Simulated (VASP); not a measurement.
# KI (Fm-3m) in VASP: single point with PBE

Aim: the single point of KI with PBE.

Program: VASP 6.6.1. These are calculated values, not measurements. Logs are shortened: lines on timing, memory, paths and dates and some standing lists are left out, and cuts for length are marked.

**The experiment to reproduce.**

A printed reference work, monograph reports, for a bulk crystal of KI: band gap 6.32 eV.

How close the calculation comes is told below.

### Step 1. The cell of the first run

It takes space group Fm-3m (No. 225, cubic). Conventional cell: a = 7.182 Å, b = 7.182 Å, c = 7.182 Å, α = 90.00°, β = 90.00°, γ = 90.00°. Within 4.7 Å of K (site symmetry m-3m) lie 6 I at 3.59 Å. I (site symmetry m-3m) has 6 K at 3.59 Å within 4.7 Å.

### Step 2. Single point, PBE

File INCAR:

```
SYSTEM = KI
  ALGO = Normal
  EDIFF = 1E-6
  ENCUT = 500
  GGA = PE
  GGA_COMPAT = .False.
  ISIF = 2
  ISMEAR = 0
  LASPH = .True.
  LCHARG = .True.
  LELF = .True.
  LREAL = .False.
  LVHAR = .True.
  LWAVE = .False.
  NBANDS = 15
  NELM = 120
  PREC = Accurate
  SIGMA = 0.01
```

File KPOINTS:

```
k-points
0
Gamma
  6 6 6
  0 0 0
```

File POSCAR:

```
KI
1.0
    0.0000000000      3.5911013777      3.5911013777
    3.5911013777      0.0000000000      3.5911013777
    3.5911013777      3.5911013777      0.0000000000
K I
1 1
Direct
    0.0000000000      0.0000000000      0.0000000000
    0.5000000000      0.5000000000      0.5000000000
```

Potentials or basis: VASP PAW PBE potentials, release 64 (K_sv, I).

The run is started by

```console
$ cat potpaw_PBE.64/K_sv/POTCAR potpaw_PBE.64/I/POTCAR > POTCAR
$ mpirun -np 1 vasp_std > vasp.out
```

OUTCAR:

```text
SYSTEM = KI
   EDIFF = 1E-6
   ENCUT = 500
   GGA = PE
   ISIF = 2
   ISMEAR = 0
   LASPH = .True.
   LREAL = .False.
   NELM = 120
   PREC = Accurate

 ion  position               nearest neighbor table
   1  0.000  0.000  0.000-   2 3.59   2 3.59   2 3.59   2 3.59   2 3.59   2 3.59
   2  0.500  0.500  0.500-   1 3.59   1 3.59   1 3.59   1 3.59   1 3.59   1 3.59

  LATTYP: Found a face centered cubic cell.
 ALAT       =     7.1822027554

  Lattice vectors:

 A1 = (   0.0000000000,   3.5911013777,   3.5911013777)
 A2 = (   3.5911013777,   0.0000000000,   3.5911013777)
 A3 = (   3.5911013777,   3.5911013777,   0.0000000000)

Analysis of symmetry for initial positions (statically):
=====================================================================
 Subroutine PRICEL returns:
 Original cell was already a primitive cell.

 Routine SETGRP: Setting up the symmetry group for a
 face centered cubic supercell.

 Subroutine GETGRP returns: Found 48 space group operations
 (whereof 48 operations were pure point group operations)
 out of a pool of 48 trial point group operations.

The static configuration has the point symmetry O_h .

Analysis of symmetry for dynamics (positions and initial velocities):
=====================================================================
 Subroutine PRICEL returns:
 Original cell was already a primitive cell.

 Routine SETGRP: Setting up the symmetry group for a
 face centered cubic supercell.

 Subroutine GETGRP returns: Found 48 space group operations
 (whereof 48 operations were pure point group operations)
 out of a pool of 48 trial point group operations.

The dynamic configuration has the point symmetry O_h .

 Subroutine INISYM returns: Found 48 space group operations
 (whereof 48 operations are pure point group operations),
 and found     1 'primitive' translations

----------------------------------------------------------------------------------------

                                     Primitive cell

  volume of cell :      92.6218

  direct lattice vectors                    reciprocal lattice vectors
     0.000000000  3.591101378  3.591101378    -0.139233051  0.139233051  0.139233051
     3.591101378  0.000000000  3.591101378     0.139233051 -0.139233051  0.139233051
     3.591101378  3.591101378  0.000000000     0.139233051  0.139233051 -0.139233051

  length of vectors
     5.078584272  5.078584272  5.078584272     0.241158718  0.241158718  0.241158718

  position of ions in fractional coordinates (direct lattice)
     0.000000000  0.000000000  0.000000000
     0.500000000  0.500000000  0.500000000

  ion indices of the primitive-cell ions
   primitive index   ion index
                 1           1
                 2           2

----------------------------------------------------------------------------------------

 KPOINTS: k-points

Automatic generation of k-mesh.
 Grid dimensions read from file:
 generate k-points for:    6    6    6

 Generating k-lattice:

  Cartesian coordinates                     Fractional coordinates (reciprocal lattice)
    -0.023205508  0.023205508  0.023205508     0.166666667  0.000000000  0.000000000
     0.023205508 -0.023205508  0.023205508     0.000000000  0.166666667  0.000000000
     0.023205508  0.023205508 -0.023205508     0.000000000  0.000000000  0.166666667

  Length of vectors
     0.040193120  0.040193120  0.040193120

  Shift w.r.t. Gamma in fractional coordinates (k-lattice)
     0.000000000  0.000000000  0.000000000

 Subroutine IBZKPT returns following result:
 ===========================================

 Found     16 irreducible k-points:

 Following reciprocal coordinates:
            Coordinates               Weight
  0.000000  0.000000  0.000000      1.000000
  0.166667  0.000000  0.000000      8.000000
  0.333333  0.000000  0.000000      8.000000
  0.500000  0.000000  0.000000      4.000000
  0.166667  0.166667  0.000000      6.000000
  0.333333  0.166667  0.000000     24.000000
[... 8 lines left out ...]
 -0.333333  0.333333  0.166667     24.000000
 -0.333333  0.500000  0.166667     12.000000
   k-points           NKPTS =     16   k-points in BZ     NKDIM =     16   number of bands    NBANDS=     15
   number of dos      NEDOS =    301   number of ions     NIONS =      2
   total plane-waves  NPLWV =  64000
   dimension x,y,z NGX =    40 NGY =   40 NGZ =   40
   dimension x,y,z NGXF=    80 NGYF=   80 NGZF=   80
   ions per type =               1   1
   NGX,Y,Z   is equivalent  to a cutoff of  13.09, 13.09, 13.09 a.u.
   NGXF,Y,Z  is equivalent  to a cutoff of  26.19, 26.19, 26.19 a.u.
 SYSTEM =  KI
   PREC   = accura    normal or accurate (medium, high low for compatibility)
   ISTART =      0    job   : 0-new  1-cont  2-samecut
   ICHARG =      2    charge: 1-file 2-atom 10-const
   ISPIN  =      1    spin polarized calculation?
   LNONCOLLINEAR =      F non collinear calculations
   LSORBIT =      F    spin-orbit coupling
   LASPH  =      T    aspherical Exc in radial PAW
   ENCUT  =  500.0 eV  36.75 Ry    6.06 a.u.   9.26  9.26  9.26*2*pi/ulx,y,z
   NELM   =    120;   NELMIN=  2; NELMDL= -5     # of ELM steps
   EDIFF  = 0.1E-05   stopping-criterion for ELM
   LREAL  =      F    real-space projection
   EDIFFG = 0.1E-04   stopping-criterion for IOM
   NSW    =      0    number of steps for IOM
   IBRION =     -1    ionic relax: 0-MD 1-quasi-New 2-CG
   NFREE  =      0    steps in history (QN), initial steepest desc. (CG)
   ISIF   =      2    stress and relaxation
   ISYM   =      2    0-nonsym 1-usesym 2-fastsym
   POTIM  = 0.5000    time-step for ionic-motion
   TEBEG  =    0.0;   TEEND  =   0.0 temperature during run
   PSTRESS=    0.0 pullay stress
   NELECT =      16.0000    total number of electrons
   NUPDOWN=      -1.0000    fix difference up-down
   EMIN   =  10.00;   EMAX   =-10.00  energy-range for DOS
   EFERMI =   0.00;   METHOD = LEGACY
   ISMEAR =     0;   SIGMA  =   0.01  broadening in eV -4-tet -1-fermi 0-gaus
   EFERMI_NEDOS =   21; number of points for ismear=-14 and -15
   IALGO  =     38    algorithm
   IMIX   =      4    mixing-type and parameters
     AMIX     =   0.40;   BMIX     =  1.00
     AMIX_MAG =   1.60;   BMIX_MAG =  1.00
  volume/ion in A,a.u.               =      46.31       312.52
  Fermi-wavevector in a.u.,A,eV,Ry     =   0.911753  1.722963 11.310433  0.831293
  Thomas-Fermi vector in A             =   2.036069
   LORBIT       =      0    0 simple, 1 ext, 2 COOP (PROOUT), +10 PAW based schemes
   GGA     = PE    functional components
   LHFCALC =     F    Hartree Fock is set to
   AEXX    =    0.0000 exact exchange contribution
   IVDW    =     0    specifies the selected vdW correction
   LEPSILON=     F    determine dielectric tensor
   LRPA    =     F    only Hartree local field effects (RPA)
 non-spin polarized calculation
 Gauss-broadening in eV      SIGMA  =   0.01
  energy-cutoff  :      500.00
  volume of cell :       92.62
 maximum number of plane-waves:      2397
 NGX is ok and might be reduce to    40

 number of electron      16.0000001 magnetization

 Free energy of the ion-electron system (eV)
  ---------------------------------------------------
  ext. energy  EPLUGINS =         0.00000000
  ---------------------------------------------------
  free energy    TOTEN  =        -5.56505635 eV

  energy without entropy =       -5.56505635  energy(sigma->0) =       -5.56505635

 E-fermi :  -0.5220     XC(G=0):  -6.9877

 val. band max:       -0.6616342203   @ k =   0.0000   0.0000   0.0000
 cond. band min:       3.1899226218   @ k =   0.0000   0.0000   0.0000
 fundamental gap:      3.8515568421
 Fermi energy:        -0.5219632839

 k-point     1 :       0.0000    0.0000    0.0000
  band No.  band energies     occupation
      1     -29.2540      2.00000
      2     -12.7355      2.00000
      3     -12.7355      2.00000
      4     -12.7355      2.00000
      5     -11.0937      2.00000
      6      -0.6616      2.00000
      7      -0.6616      2.00000
      8      -0.6616      2.00000
      9       3.1899      0.00000
     10       5.8503      0.00000
     11       5.8503      0.00000
     12       5.8503      0.00000
     13       6.5353      0.00000
     14       6.5353      0.00000
     15       9.0652      0.00000

 k-point     2 :       0.1667    0.0000    0.0000
  band No.  band energies     occupation
      1     -29.2536      2.00000
      2     -12.7649      2.00000
      3     -12.7360      2.00000
      4     -12.7360      2.00000
      5     -11.0373      2.00000
      6      -1.0435      2.00000
      7      -0.7411      2.00000
      8      -0.7411      2.00000
      9       3.7869      0.00000
     10       5.7564      0.00000
     11       6.1274      0.00000
     12       6.1274      0.00000
     13       6.8261      0.00000
     14       6.8261      0.00000
     15       9.8864      0.00000

 k-point     3 :       0.3333    0.0000    0.0000
  band No.  band energies     occupation
      1     -29.2529      2.00000
      2     -12.8192      2.00000
      3     -12.7370      2.00000
      4     -12.7370      2.00000
      5     -10.9275      2.00000
      6      -1.6296      2.00000
      7      -0.8893      2.00000
      8      -0.8893      2.00000
      9       4.6013      0.00000
     10       6.2343      0.00000
     11       6.7921      0.00000
     12       6.7921      0.00000
     13       7.6039      0.00000
     14       7.6039      0.00000
     15       8.8123      0.00000
[... 199 lines left out ...]
 k-point    15 :      -0.3333    0.3333    0.1667
  band No.  band energies     occupation
      1     -29.2521      2.00000
      2     -12.7985      2.00000
      3     -12.7550      2.00000
      4     -12.7473      2.00000
      5     -10.9133      2.00000
      6      -1.5490      2.00000
      7      -1.2466      2.00000
      8      -1.0629      2.00000
      9       5.5546      0.00000
     10       5.9037      0.00000
     11       6.2109      0.00000
     12       7.4446      0.00000
     13       7.9768      0.00000
     14       8.4299      0.00000
     15       9.0555      0.00000

 k-point    16 :      -0.3333    0.5000    0.1667
  band No.  band energies     occupation
      1     -29.2520      2.00000
      2     -12.7670      2.00000
      3     -12.7662      2.00000
      4     -12.7554      2.00000
      5     -10.9376      2.00000
      6      -1.4656      2.00000
      7      -1.1791      2.00000
      8      -1.1561      2.00000
      9       5.0296      0.00000
     10       5.5944      0.00000
     11       6.6537      0.00000
     12       7.4853      0.00000
     13       7.7885      0.00000
     14       8.8521      0.00000
     15       9.2159      0.00000

------------------------ aborting loop because EDIFF is reached ----------------------------------------

  FORCE on cell =-STRESS in cart. coord.  units (eV):
  Direction    XX          YY          ZZ          XY          YZ          ZX
  --------------------------------------------------------------------------------------
  -------------------------------------------------------------------------------------
  Total        0.0156749      0.0156749      0.0156749     -0.0000000      0.0000000     -0.0000000
  in kB        0.2711459      0.2711459      0.2711459     -0.0000000      0.0000000     -0.0000000
  external PRESSURE =       0.2711459 kB  Pullay stress =       0.0000000 kB

 VOLUME and BASIS-vectors are now :
 -----------------------------------------------------------------------------
  energy-cutoff  :      500.00
  volume of cell :       92.62
      direct lattice vectors                 reciprocal lattice vectors
     0.000000000  3.591101378  3.591101378    -0.139233051  0.139233051  0.139233051
     3.591101378  0.000000000  3.591101378     0.139233051 -0.139233051  0.139233051
     3.591101378  3.591101378  0.000000000     0.139233051  0.139233051 -0.139233051

 POSITION                                       TOTAL-FORCE (eV/Angst)
 -----------------------------------------------------------------------------------
      0.00000      0.00000      0.00000         0.000000      0.000000      0.000000
      3.59110      3.59110      3.59110         0.000000     -0.000000     -0.000000
 -----------------------------------------------------------------------------------
    total drift:                                0.000000     -0.000000     -0.000000

  FREE ENERGIE OF THE ION-ELECTRON SYSTEM (eV)
  ---------------------------------------------------
  free  energy   TOTEN  =        -5.5650563533 eV

  energy  without entropy=       -5.5650563533  energy(sigma->0) =       -5.56505635
```

Run time: 20 s. Hardware: 1 thread of Intel Xeon (Emerald Rapids), shared host; peak memory 0.24 GiB.

Results:

| Quantity | Value |
| --- | --- |
| Free energy | -5.5651 eV |
| Pressure | 0.0 GPa |
| Band gap on the k mesh | 3.85 eV |

Levels at points of the mesh, in eV from the valence-band top:
| k point | band 4 | band 5 | band 6 | band 7 | band 8 | band 9 | band 10 | band 11 | band 12 | band 13 |
| --- | --- | --- | --- | --- | --- | --- | --- | --- | --- | --- |
| (0.00, 0.00, 0.00) | -12.07 | -10.43 | 0.00 | 0.00 | 0.00 | 3.85 | 6.51 | 6.51 | 6.51 | 7.20 |
| (0.50, 0.00, 0.00) | -12.08 | -10.21 | -1.21 | -0.30 | -0.30 | 5.47 | 7.56 | 8.04 | 8.04 | 8.61 |
| (0.50, 0.50, 0.00) | -12.09 | -10.31 | -0.92 | -0.34 | -0.34 | 5.01 | 5.65 | 8.04 | 8.55 | 8.56 |

Caveat: spin-orbit coupling is left out, which moves the levels of the heavy elements.

### Step 3. How close it comes

Step 2. A measured gap of KI is 6.32 eV (a printed reference work, monograph); the calculated 3.85 eV misses it by -2.47 eV. Spin-orbit coupling on I is left out. The value is that of PBE, without temperature or zero-point motion. Semilocal functionals fall short of measured gaps as a rule.
